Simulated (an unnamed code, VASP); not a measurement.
ZrO2: VASP beside the unnamed code

The input INCAR:

```
SYSTEM = ZrO2
PREC = Accurate
ENCUT = 520
EDIFF = 1E-7
ISMEAR = -1
SIGMA = 0.05
LREAL = .False.
LASPH = .True.
NELM = 100
ALGO = Normal
ISIF = 2
LWAVE = .False.
LCHARG = .True.
GGA = PE
LELF = .True.
LVHAR = .True.
NBANDS = 33
```

File KPOINTS:

```
regular mesh
0
Gamma
  8 8 5
  0 0 0
```

Contents of POSCAR:

```
ZrO2
1.0
    1.7430834900     -3.8692725800      0.0000000000
    1.7430834900      3.8692725800      0.0000000000
    0.0000000000      0.0000000000      5.4344510400
Zr O
2 4
Direct
    0.6218119900      0.3781880100      0.7500000000
    0.3781880100      0.6218119900      0.2500000000
    0.0000000000      0.0000000000      0.0000000000
    0.0000000000      0.0000000000      0.5000000000
    0.3068620000      0.6931380000      0.7500000000
    0.6931380000      0.3068620000      0.2500000000
```

The input input.yaml:

```yaml
crystal:
  lattice:
    - [1.74308349, -3.86927258, 0.0]
    - [1.74308349, 3.86927258, 0.0]
    - [0.0, 0.0, 5.43445104]
  atoms:
    - { symbol: Zr, position: [0.62181199, 0.37818801, 0.75] }
    - { symbol: Zr, position: [0.37818801, 0.62181199, 0.25] }
    - { symbol: O, position: [0.0, 0.0, 0.0] }
    - { symbol: O, position: [0.0, 0.0, 0.5] }
    - { symbol: O, position: [0.306862, 0.693138, 0.75] }
    - { symbol: O, position: [0.693138, 0.306862, 0.25] }
hamiltonian:
  xc: pbe
  pseudopotentials: { kind: paw }
kpoints:
  mp_grid: { grid: [8, 8, 5] }
scf:
  occupations: { method: fermi_dirac, width: 0.05 }
output:
  forces: true
  stress: true
  eigenvalues: true
```

The cell was built by a generator and needn't be a form met in nature.

Alike in both runs: task single point; functional PBE; k mesh 8 × 8 × 5; occupations fermi-dirac, width 0.05 eV; no spin polarisation.

|  | VASP | unnamed code |
| --- | --- | --- |
| version | VASP 6.6.1 | unnamed code |
| potentials or method | VASP PAW PBE potentials, release 64 (Zr_sv, O) | unnamed-code PAW |
| plane-wave cutoff (eV) | 520 | 420 |
| valence electrons in the cell | 48 | 48 |

|  | VASP | unnamed code | unnamed code less VASP |
| --- | --- | --- | --- |
| gap on the k mesh at the Fermi level (eV) | 0.81 | 0.81 | +0.007 |
| least direct gap on the mesh (eV) | 0.81 | 0.81 | +0.007 |
| rms of the force components (eV/Å) | 0.441 | 0.444 | +0.0033 |

Atom by atom the forces differ by 0.006 eV/Å (rms over components). The functional is the same, so the differences come from potentials, cutoffs and numerics.

Caveats: an odd mesh through Γ misses points on the zone boundary, where band edges often lie (VASP); odd divisions of the mesh miss points on the zone boundary, where band edges often lie, so the gap on the mesh can be too wide (unnamed code). As with any semilocal functional, this PBE gap is likely too small.

Cost of the runs:

- unnamed code: 4.1 s of wall time on 1 thread of an Intel Xeon at 2.3 GHz, started by `dft run input.yaml --threads 1 --pin off --max-ram 3584MiB --backend cpu --events-out ev --progress --plain --runs-dir out`.

Each time is that of a single run on a host shared with other jobs, which can slow it. A run may also have computed things that aren't shown. The unnamed code was a development build. These times show the scale of the cost.
